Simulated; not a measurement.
## Property card of a ZrSeS sheet

The cell was found from a structure generator's guess, not taken from experiment.

Level of theory: DFT PBE, scalar-relativistic, plane waves, PAW. Cutoff 420 eV; k points 12×12×1 on the computed 3-atom cell (Γ-centred); Gaussian smearing, width 0.02 eV; no spin polarisation.

The sheet is periodic along a and b; c holds vacuum.

```
CELL_PARAMETERS angstrom
3.74081 0.00000 0.00000
-1.87040 3.23963 0.00000
0.00000 0.00000 29.99128
ATOMIC_POSITIONS crystal
Zr 0.00000 0.00000 0.29630
Se 0.33333 0.66667 0.35094
S 0.66667 0.33333 0.25002
```

The zero of energy is the elements' standard structures at the same level; no fitted shifts are applied.

```yaml
Layer_group: p3m1 (No. 69)
In-plane_cell: a = 3.741 Å, b = 3.741 Å, γ = 120.0°
Area_per_atom: 4.04 Å²
Thickness_between_the_outermost_nuclei: 3.03 Å
Formation_energy: −1.462 eV/atom
Band_gap_over_mesh_and_path: 0.74 eV
Löwdin_character_of_the_top_1_eV_of_the_valence_band: Se 4p 58 %, S 3p 30 %, Zr 4d 10 %
Löwdin_character_of_the_lowest_1_eV_of_the_conduction_band: Zr 4d 76 %, S 3p 10 %, Se 4p 9 %
Bader_charges_e: Zr1 2.00, Se2 -0.93, S3 -1.07
```

Levels along Γ–M–K–Γ, in eV from a zero inside the gap, sorted by energy at each point. Points in fractions of the primitive reciprocal vectors: Γ (0.000 0.000 0.000), M (0.500 0.000 0.000), K (0.333 0.333 0.000).
```tsv
point	k (1/Å, with 2π)	band 14	band 15	band 16	band 17	band 18	band 19	band 20
Γ	0.000	-3.20	-1.48	-0.37	-0.37	0.90	0.90	1.70
-	0.485	-3.01	-2.76	-1.25	-1.11	0.70	2.02	2.32
M	0.970	-3.04	-2.88	-1.80	-1.38	0.37	2.46	2.75
-	1.250	-2.99	-2.70	-2.28	-1.86	1.06	2.36	2.53
K	1.530	-3.65	-2.53	-2.33	-2.26	1.61	2.12	2.40
-	2.090	-3.23	-2.64	-1.88	-1.14	1.22	1.64	2.60
Γ	2.649	-3.20	-1.48	-0.37	-0.37	0.90	0.90	1.70
```

The last run used a 12×12×1 mesh for its 3-atom cell and Gaussian smearing of 0.02 eV. Kohn–Sham gaps at this level usually fall short of measured ones. The reference forms of S and Se are held partly by dispersion forces, which this level lacks.

Cost: one of the runs behind this, the PBE single point (3 atoms in its input), took 94 s on one thread of Arm Neoverse V2, with a peak memory of 0.62 GiB. Launch command: `dft run input.yaml --threads 1 --pin off --max-ram 2560MiB --backend cpu --events-out ev --progress --plain --runs-dir out`. The host was shared with other jobs. The program was a development build.
